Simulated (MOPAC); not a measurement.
Settings test, MOPAC on SrIBr

Simulated with MOPAC 23.2.5. This is a test of settings. The cell was built from a prototype and was relaxed with r2SCAN in plane waves (unnamed code). It may be hypothetical. It is a single sheet, repeated along a and b, with vacuum along c. All runs are without spin polarisation.

In-plane lattice: a = 4.473 Å, b = 4.473 Å, γ = 120.0°; thickness between the outer nuclei 3.80 Å. Around Sr lie 3 Br at 3.11 Å and 3 I at 3.31 Å; around Br lie 3 Sr at 3.11 Å; around I lie 3 Sr at 3.31 Å.

The base run uses PM7 on a cluster of 27 atoms.

```
PM7 1SCF GRADIENTS AUX(PRECISION=6) THREADS=1
crystal as a cluster of 3x3x1 conventional cells

Sr 0.000000 1 2.582339 1 9.111608 1
Br 2.236371 1 1.291169 1 10.842405 1
I 2.236371 1 1.291169 1 7.045987 1
Sr -2.236371 1 6.455847 1 9.111608 1
Br 0.000000 1 5.164678 1 10.842405 1
I 0.000000 1 5.164678 1 7.045987 1
Sr -4.472742 1 10.329355 1 9.111608 1
Br -2.236371 1 9.038186 1 10.842405 1
I -2.236371 1 9.038186 1 7.045987 1
Sr 4.472742 1 2.582339 1 9.111608 1
Br 6.709113 1 1.291169 1 10.842405 1
I 6.709113 1 1.291169 1 7.045987 1
Sr 2.236371 1 6.455847 1 9.111608 1
Br 4.472742 1 5.164678 1 10.842405 1
I 4.472742 1 5.164678 1 7.045987 1
Sr 0.000000 1 10.329355 1 9.111608 1
Br 2.236371 1 9.038186 1 10.842405 1
I 2.236371 1 9.038186 1 7.045987 1
Sr 8.945484 1 2.582339 1 9.111608 1
Br 11.181855 1 1.291169 1 10.842405 1
I 11.181855 1 1.291169 1 7.045987 1
Sr 6.709113 1 6.455847 1 9.111608 1
Br 8.945484 1 5.164678 1 10.842405 1
I 8.945484 1 5.164678 1 7.045987 1
Sr 4.472742 1 10.329355 1 9.111608 1
Br 6.709113 1 9.038186 1 10.842405 1
I 6.709113 1 9.038186 1 7.045987 1
Tv 13.418226 1 -0.000000 1 0.000000 1
Tv -6.709113 1 11.620525 1 0.000000 1
```

Command: `mopac run.mop`. It took 0.96 s on 1 thread of Arm Neoverse V2, on a shared host, peak memory 0.018 GiB.

It converged with a gap of 7.56 eV. MOPAC's gap is a Hartree-Fock orbital gap, usually far wider than a measured one, and its energy is the heat of formation.

Each further run moved one setting: method (Hamiltonian); CUTOFP (reach of the lattice sums in Å); cluster (size of the cluster in conventional cells). Changes are from the base run, which isn't itself converged in every setting; energies of another Hamiltonian, functional, basis or charge aren't compared.

| setting | how it ended | gap change (eV) | energy change (meV/atom) | time (s) |
| --- | --- | --- | --- | --- |
| method = RM1 | refused | – | – | 0.04 |
| method = MNDOD | refused | – | – | 0.04 |
| method = PM6-D3H4 | converged | 0.68 | – | 0.59 |
| CUTOFP = 10 | converged | 0.16 | -21.7 | 0.7 |
| method = PM8 (poor on purpose) | refused | – | – | 0.04 |
| cluster = 1x1x1 (poor on purpose) | converged | 0.04 | 317.7 | 0.09 |
| cluster = 4x4x1 | converged | 0.00 | -0.2 | 3 |

With method = RM1 nothing was computed: the Hamiltonian has no parameters for an element here. With method = MNDOD nothing was computed: the Hamiltonian has no parameters for an element here. With method = PM8 nothing was computed: the Hamiltonian has no parameters for an element here. cluster = 4x4x1 changes nothing that matters here.

The end of the log, shortened, for method = RM1:

```
 Br: (RM1): G.B. ROCHA, R.O. FREIRE, A.M.SIMAS, J.J.P. STEWART, J. COMP. CHEM. 27, 1101 (2006)
 DATA ARE NOT AVAILABLE FOR ELEMENT NO. 38
  I: (RM1): G.B. ROCHA, R.O. FREIRE, A.M.SIMAS, J.J.P. STEWART, J. COMP. CHEM. 27, 1101 (2006)
          SOME ELEMENTS HAVE BEEN SPECIFIED FOR WHICH
          NO PARAMETERS ARE AVAILABLE.  CALCULATION STOPPED.
          Parameters for some elements are missing
           Empirical Formula: Sr9 Br9 I9  =    27 atoms
 *     Error and normal termination messages reported in this calculation     *
 * Parameters for some elements are missing                                   *
 * JOB ENDED NORMALLY                                                         *
 TOTAL JOB TIME:             0.00 SECONDS
 == MOPAC DONE ==
```

No spin-orbit coupling is included; it can move band edges with weight on the heavy atoms by tenths of an eV.
